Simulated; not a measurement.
# Relaxing ZrMo2

Computed with an electronic-structure code, DFT PBE, scalar-relativistic, plane waves, PAW. Cutoff 420 eV, Γ-centred k mesh, Gaussian smearing, no spin polarisation in the final step.

This is the end of a relaxation of cell and atoms.

```yaml
crystal:
  lattice:
    - [4.47820, 0.00000, 0.00000]
    - [-2.23910, 3.87824, 0.00000]
    - [0.00000, 0.00000, 3.22606]
  atoms:
    - { symbol: Zr, position: [0.00000, 0.00000, 0.00000] }
    - { symbol: Mo, position: [0.33333, 0.66667, 0.50000] }
    - { symbol: Mo, position: [0.66667, 0.33333, 0.50000] }
```

The zero of energy is the elements' standard structures at the same level; no fitted shifts are applied.

(1) What space group does it have?

(2) How far does it lie from the elements in energy?

(3) Is it a metal?

Results:

(1) P6/mmm (No. 191). Conventional cell: a = 4.478 Å, c = 3.226 Å. Around Zr lie 12 Mo at 3.05 Å and 2 Zr at 3.23 Å; Mo has 3 Mo at 2.59 Å, 6 Zr at 3.05 Å and 2 Mo at 3.23 Å.

(2) 0.45 eV/atom.

(3) Yes, bands cross the Fermi level on the 12×12×14 mesh.

The final run used a 12×12×14 mesh on its 3-atom cell and 0.10 eV smearing. The k mesh leaves about 4 meV/atom of noise in metals. The cell came from a trial start, so ZrMo2 may not exist in this structure.

Cost: 4 runs of about 1.3 core-minutes in all, on Arm Neoverse V2 (shared hosts).